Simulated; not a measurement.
RbH (CsCl type): gap against strain (uniaxial along x, other directions held)

RbH, CsCl type, relaxed with r2SCAN in a plane-wave code, then strained (uniaxial along x, other directions held; changes of length per length, axes as in the cell below) with the atoms relaxed again within the symmetry that is left. It is cubic, Pm-3m (No. 221); a = 3.568 Å in the conventional setting, 22.72 Å³ an atom. Around Rb lie 8 H at 3.09 Å; around H lie 8 Rb at 3.09 Å. These are computed values for a spin-unpolarised cell that may be hypothetical; none is a measurement.

```yaml
crystal:
  lattice:
    - [3.56842, 0.00000, 0.00000]
    - [0.00000, 3.56842, 0.00000]
    - [0.00000, 0.00000, 3.56842]
  atoms:
    - { symbol: Rb, position: [0.00000, 0.00000, 0.00000] }
    - { symbol: H, position: [0.50000, 0.50000, 0.50000] }
```

Gaps are the least over each mesh (PBE 8×8×8, r2SCAN 8×8×8, HSE06 6×6×6 when unstrained) and the special points, which keep their unstrained names; stress is the change from the unstrained cell, compression positive.

```
strain (%)  gap, PBE (eV)  gap, r2SCAN (eV)  gap, HSE06 (eV)  edges, HSE06  stress along the strain, r2SCAN (GPa)  energy rise, r2SCAN (meV/atom)
       0.0          2.370             2.942            3.317         R → X                                   0.00                             0.0
     +1.48          2.302             2.871            3.245         R → X                                  -0.71                             0.7
     +1.81          2.286             2.855            3.228         R → X                                  -0.86                             1.1
     +2.51          2.254             2.821            3.193         R → X                                  -1.18                             2.1
```

The meshes of the hybrids are coarse, so their gaps aren't converged to the digits shown.

Time and hardware: 15 timed runs behind this (inputs of 2 atoms) needed 1.4 s to 2.2 min of wall time each (median 6.1 s), on 2 to 4 threads (processor not recorded). Among them: PBE band structure, 1.4 s on 2 threads; PBE single point (3 runs), 2.9 to 4.5 s each on 4 threads; PBE relaxation, 5.8 s on 2 threads; r2SCAN single point (4 runs), 3.1 to 9.2 s each on 2 to 4 threads; r2SCAN relaxation, 6.1 s on 2 threads; HSE06 single point (4 runs), 33 s to 2.2 min each on 2 to 4 threads. The times give a sense of scale, and aren't a controlled comparison. The program was a development build.
